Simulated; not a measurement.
```xyz
3
Lattice="0.0000 2.4704 2.4704 2.4704 0.0000 2.4704 2.4704 2.4704 0.0000" Properties=species:S:1:pos:R:3 pbc="T T T"
Zr    0.0000    0.0000    0.0000
O     1.2352    1.2352    1.2352
O     3.7056    3.7056    3.7056
```

```yaml
orbitals: PBE
datasets: hard PAW set made for 700 eV
k_mesh: 4×4×4
empty_bands: 194
response_cutoff: 200 eV
wave_cutoff: 700 eV
frequencies: plasmon pole, fitted at 0 and 27.05i eV
q_→_0_term: analytic weight of Carrier, Rohra and Görling
band_sums: cut at the band count
spin-orbit_coupling: off
```

Program: an electronic-structure code. The Kohn-Sham gap (from k = (0, -0.5, -0.5) to Γ) is 3.60 eV.

Question: What G0W0 gap follows between the same band edges?

Answer: 5.04 eV, a change of +1.45 eV. The valence edge moves by -0.51 eV (Z = 0.79) and the conduction edge by +0.94 eV (Z = 0.83).

The cell is a model at fixed atoms and needn't be the relaxed known crystal. Points k are given in fractions of the reciprocal vectors. The mesh is coarse, so these are values at the stated settings, not converged ones. Band sums or response are cut, so the gap isn't at its basis limit. The gap is read on the mesh, and the crystal's band edges can lie off it.
